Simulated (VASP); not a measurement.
# NaCl: convergence, equation of state

NaCl, Fm-3m (no. 225), 2 atoms in the cell. R2SCAN; PAW potentials Cl, Na_pv (PBE set). VASP 6.6.1.

Wanted: equilibrium volume within 1 %; bulk modulus within 5 %.

What the run is for: equation of state.

The series start from Plane-wave cutoff (eV): 340; k-point mesh: 7 × 7 × 7; Volumes: 5 from 0.92 to 1.08; Precision mode (PREC): Accurate; Aspherical gradient terms in the spheres (LASPH): yes; Start of each volume: each volume from scratch. Each series keeps the choices made before it, and each single choice may use up half of a tolerance. Times cover all steps of a run.

## Plane-wave cutoff (eV)

| Plane-wave cutoff (eV) | Equilibrium volume (Å³/atom) | Bulk modulus (GPa) |
|---|---|---|
| 210 | 21.44 | 38.5 |
| 260 | 21.78 | 27.09 |
| 300 | 21.77 | 28.42 |
| 340 | 21.76 | 28.13 |
| 390 | 21.85 | 29.52 |
| 460 | 21.86 | 29.46 |
| 550 | 21.88 | 28.11 |
| 690 (reference) | 21.89 | 27.79 |

Chosen: 550, the loosest value from which every tighter one stays within half of the tolerance.

## k-point mesh

| k-point mesh | Equilibrium volume (Å³/atom) | Bulk modulus (GPa) |
|---|---|---|
| 2 × 2 × 2 | 23.43 | 26.44 |
| 3 × 3 × 3 | 22.02 | 27.97 |
| 4 × 4 × 4 | 21.9 | 28.13 |
| 5 × 5 × 5 | 21.88 | 28.09 |
| 6 × 6 × 6 | 21.88 | 28.14 |
| 7 × 7 × 7 | 21.88 | 28.11 |
| 9 × 9 × 9 | 21.88 | 28.11 |
| 11 × 11 × 11 (reference) | 21.88 | 28.11 |

Chosen: 4 × 4 × 4.

## Volumes

| Volumes | Equilibrium volume (Å³/atom) | Bulk modulus (GPa) |
|---|---|---|
| 5 from 0.88 to 1.12 | 21.89 | 27.91 |
| 5 from 0.92 to 1.08 | 21.9 | 28.13 |
| 7 from 0.91 to 1.09 (reference) | 21.89 | 27.97 |

Chosen: 5 from 0.88 to 1.12.

## Precision mode (PREC)

| Precision mode (PREC) | Equilibrium volume (Å³/atom) | Bulk modulus (GPa) |
|---|---|---|
| SingleN | 22.42 | 28.7 |
| Normal | 21.83 | 27.65 |
| Accurate (reference) | 21.89 | 27.91 |

Chosen: Normal.

## Aspherical gradient terms in the spheres (LASPH)

| Aspherical gradient terms in the spheres (LASPH) | Equilibrium volume (Å³/atom) | Bulk modulus (GPa) | Time (s) |
|---|---|---|---|
| yes | 21.83 | 27.65 | 44 |
| no | 21.83 | 27.65 | 28 |

Chosen: no, the fastest of those that stay within half of the tolerance.

## Start of each volume

| Start of each volume | Equilibrium volume (Å³/atom) | Bulk modulus (GPa) | Time (s) |
|---|---|---|---|
| each volume from scratch | 21.83 | 27.65 | 28 |
| orbitals of the volume before (WAVECAR) | 21.83 | 27.65 | 23 |

Chosen: each volume from scratch; no other choice that stays within half of the tolerance saves 30 % of the time.

## All choices together

| Input | Equilibrium volume (Å³/atom) | Bulk modulus (GPa) |
|---|---|---|
| the program's defaults (naive) | 21.95 | 18.57 |
| chosen settings | 21.83 | 27.65 |
| reference settings throughout | 21.88 | 27.75 |

The tolerance is met.

## The input

INCAR:
```
METAGGA = R2SCAN
ISMEAR = 0
SIGMA = 0.03
LWAVE = False
LCHARG = False
ISIF = 2
NSW = 0
PREC = Normal
LASPH = False
LREAL = False
ALGO = Normal
EDIFF = 1E-7
NELM = 120
GGA_COMPAT = False
ENCUT = 550
EFERMI = MIDGAP
LMIXTAU = True
```

KPOINTS:
```
Automatic mesh
0
Gamma
  4 4 4
  0 0 0
```

POSCAR.step1:
```
NaCl
1.0
    0.0000000000      2.6775059966      2.6775059966
    2.6775059966      0.0000000000      2.6775059966
    2.6775059966      2.6775059966      0.0000000000
Cl Na
1 1
Direct
    0.5000000000      0.5000000000      0.5000000000
    0.0000000000      0.0000000000      0.0000000000
```

POSCAR.step2:
```
NaCl
1.0
    0.0000000000      2.7370255149      2.7370255149
    2.7370255149      0.0000000000      2.7370255149
    2.7370255149      2.7370255149      0.0000000000
Cl Na
1 1
Direct
    0.5000000000      0.5000000000      0.5000000000
    0.0000000000      0.0000000000      0.0000000000
```

POSCAR.step3:
```
NaCl
1.0
    0.0000000000      2.7940632177      2.7940632177
    2.7940632177      0.0000000000      2.7940632177
    2.7940632177      2.7940632177      0.0000000000
Cl Na
1 1
Direct
    0.5000000000      0.5000000000      0.5000000000
    0.0000000000      0.0000000000      0.0000000000
```

POSCAR.step4:
```
NaCl
1.0
    0.0000000000      2.8488626834      2.8488626834
    2.8488626834      0.0000000000      2.8488626834
    2.8488626834      2.8488626834      0.0000000000
Cl Na
1 1
Direct
    0.5000000000      0.5000000000      0.5000000000
    0.0000000000      0.0000000000      0.0000000000
```

POSCAR.step5:
```
NaCl
1.0
    0.0000000000      2.9016313556      2.9016313556
    2.9016313556      0.0000000000      2.9016313556
    2.9016313556      2.9016313556      0.0000000000
Cl Na
1 1
Direct
    0.5000000000      0.5000000000      0.5000000000
    0.0000000000      0.0000000000      0.0000000000
```

Commands (each step's output is kept before the next begins):
```
cat potpaw_PBE.64/Cl/POTCAR potpaw_PBE.64/Na_pv/POTCAR > POTCAR
cp POSCAR.step1 POSCAR
mpirun -np 1 vasp_std > vasp.out
cp POSCAR.step2 POSCAR
mpirun -np 1 vasp_std > vasp.out
cp POSCAR.step3 POSCAR
mpirun -np 1 vasp_std > vasp.out
cp POSCAR.step4 POSCAR
mpirun -np 1 vasp_std > vasp.out
cp POSCAR.step5 POSCAR
mpirun -np 1 vasp_std > vasp.out
```

The chosen input took VASP 6.6.1 28 s on 1 core (Intel Xeon 6975P-C (Granite Rapids)), a shared host.

## An input that fails: cutoff far too low, on coarse grids (PREC = Low)

It runs to its end, but against the unchanged starting input it is off by 0.059 % in the equilibrium volume, 291 % in the bulk modulus.

Changes against the starting input:
```
(all steps)
- PREC = Accurate
- NELM = 120
- ENCUT = 340
+ PREC = Low
+ NELM = 50
+ ENCUT = 160
```
